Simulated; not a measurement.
Computed with DFT PBE, scalar-relativistic, plane waves, PAW, and for the lanthanide a 4f-in-core norm-conserving potential. All cells share a 660 eV cutoff and Γ-centred k meshes spaced at most about 0.3 Å⁻¹ (about 0.25 or finer for metals, 2π included). No spin polarisation in the final relaxations.

All energies are static (0 K, no zero-point motion).

Compare these two cells of PrAlF, each relaxed at this level.

1.

```
CELL_PARAMETERS angstrom
4.60321 0.00000 0.00000
0.00000 4.60321 0.00000
0.00000 0.00000 4.56649
ATOMIC_POSITIONS crystal
Pr 0.50000 0.50000 0.00000
Al 0.00000 0.00000 0.00000
F 0.50000 0.50000 0.50000
```

2.

```
CELL_PARAMETERS angstrom
4.06903 0.00000 0.00000
-2.03452 3.52388 0.00000
0.00000 0.00000 9.05579
ATOMIC_POSITIONS crystal
Pr 0.00000 0.00000 0.50000
Pr 0.00000 0.00000 0.00000
Al 0.33333 0.66667 0.75000
Al 0.66667 0.33333 0.25000
F 0.66667 0.33333 0.75000
F 0.33333 0.66667 0.25000
```

Question: Which is lower in energy, and by how much?

Answer: Cell 1 is lower, by 194 meV/atom. Cell 1 has space group P4/mmm (No. 123), 32.3 Å³/atom and no gap on its mesh; cell 2 has space group P6_3/mmc (No. 194), 21.6 Å³/atom and no gap. Counting F atoms around Al and Pr (those within 1.25 times the shortest such distance or 1.15 times the sum of covalent radii, 1.27 where that leaves under three; the shortest distance is added where it exceeds 1.18 times the sum of covalent radii), cell 1 has Pr 2, Al 8 from 4.0 Å and cell 2 has Pr 6 from 3.3 Å, Al 3 from 2.3 Å. The lower one is the more open, so pressure narrows the difference. Both come from invented guesses. A third cell relaxed alike, in P4/nmm, lies 0.52 eV/atom below the lower of the two.

In P4/mmm an odd number of valence electrons (the lanthanide is held trivalent, its 4f shell in the core) allows no gap without spin; another valence of the lanthanide, a larger cell or a magnetic state could open one. A magnetic state wasn't ruled out in cells without spin, among them P4/mmm. Cells relaxed within their symmetry can be saddle points.

The lanthanide is trivalent by construction, without f bands, f moments or other valences.

Timing: 3 of the runs behind this (PBE cell relaxation; inputs of 3 to 6 atoms) took 2.4 to 5 min of wall time each, on one thread of AMD EPYC (Zen 3). Launch command: `dft run input.yaml --threads 1 --pin off --max-ram 2560MiB --backend cpu --events-out ev --progress --plain --runs-dir out`. The hosts were shared, so the times are rough. The program was a development build.
